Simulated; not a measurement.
CuScO2 as one 4-atom ordering (R-3m) on the rocksalt lattice, relaxed with r2SCAN. The symmetry is R-3m (No. 166, trigonal); a = 3.177 Å, c = 14.775 Å in the conventional setting, 10.76 Å³ an atom. Cu is surrounded by 6 O at 2.30 Å; Sc is surrounded by 6 O at 2.13 Å; O is surrounded by 3 Sc at 2.13 Å and 3 Cu at 2.30 Å.

The axes x, y and z are those of this cell:
```yaml
crystal:
  lattice:
    - [1.58846, 0.91710, 4.92488]
    - [-1.58846, 0.91710, 4.92488]
    - [0.00000, -1.83420, 4.92488]
  atoms:
    - { symbol: Cu, position: [0.00000, 0.00000, 0.00000] }
    - { symbol: Sc, position: [0.50000, 0.50000, 0.50000] }
    - { symbol: O, position: [0.23939, 0.23939, 0.23939] }
    - { symbol: O, position: [0.76061, 0.76061, 0.76061] }
```

Unstrained: PBE gives an indirect gap of 0.921 eV, from k = (-0.052, 0.255, 0.255) to Γ; the least direct gap is 1.601 eV at Γ. r2SCAN gives an indirect gap of 1.359 eV, from k = (-0.052, 0.255, 0.255) to Γ; the least direct gap is 2.014 eV at Γ. With HSE06 the valence top lies at k = (-0.052, 0.255, 0.255) and the conduction bottom at Γ, 2.911 eV higher; the smallest vertical gap, at Γ, is 3.729 eV. Meshes: PBE 10×10×10, r2SCAN 10×10×10, HSE06 6×6×6. Strains are changes of length per length. After each strain the atoms were relaxed again with r2SCAN within the symmetry that the strain leaves, so tilts or polar shifts that break it weren't tested; points keep the names that they have in the unstrained zone. No spin polarisation and no zero-point or thermal motion; the cell was built from a prototype and may be hypothetical.

Problem. Apply uniaxial -1.5 % along x, other directions held. How far does the gap move, against the unstrained cell?

Solution. PBE: the gap goes from 0.921 to 0.965 eV (+0.044 eV); the edges go from (-0.052, 0.255, 0.255) → Γ to (-0.052, 0.255, 1/4) → Γ. r2SCAN: the gap goes from 1.359 to 1.406 eV (+0.047 eV); the edges go from (-0.052, 0.255, 0.255) → Γ to (-0.052, 0.255, 1/4) → Γ. HSE06: the gap goes from 2.911 to 2.964 eV (+0.053 eV); the edges go from (-0.052, 0.255, 0.255) → Γ to (-0.052, 0.255, 1/4) → Γ. The r2SCAN energy rises by 2.3 meV an atom.

Problem. Apply isotropic +1.5 % on every length. How far does the gap move, against the unstrained cell?

Solution. PBE: the gap goes from 0.921 to 0.730 eV (-0.191 eV). r2SCAN: the gap goes from 1.359 to 1.154 eV (-0.205 eV). HSE06: the gap goes from 2.911 to 2.706 eV (-0.205 eV). The r2SCAN energy rises by 10.2 meV an atom.

Problem. Estimate what uniaxial +5.0 % along z, other directions held does to the gap.

Solution. PBE: the gap goes from 0.921 to 0.659 eV (-0.262 eV); the edges go from (-0.052, 0.255, 0.255) → Γ to (-0.047, 0.260, 0.260) → Γ. r2SCAN: the gap goes from 1.359 to 1.082 eV (-0.277 eV); the edges go from (-0.052, 0.255, 0.255) → Γ to (-0.047, 0.260, 0.260) → Γ. HSE06: the gap goes from 2.911 to 2.670 eV (-0.241 eV); the edges go from (-0.052, 0.255, 0.255) → Γ to (-0.047, 0.260, 0.260) → Γ. The r2SCAN energy rises by 11.8 meV an atom.

Where an edge lies off the special points, it is a point of the mesh or the k point where a search put PBE's edge or least direct gap, reused for the other functionals, whose own edges may lie a little apart.

Coordinates of k points refer to the reciprocal vectors of the primitive cell of the runs.

Wall-clock times with 4 atoms in the input: PBE single point (4 runs), 7 to 20 s each; r2SCAN single point (4 runs), 17 to 39 s each; HSE06 single point (4 runs), 4.9 to 5.8 min each. They ran on 2 threads of Arm Neoverse N1. Launch command: `dft run input.yaml --threads 2 --pin off --max-ram 2211MiB --backend cpu --events-out ev --progress --plain --runs-dir out`. This isn't a like-for-like benchmark. The hosts were shared, and the program was a development build.
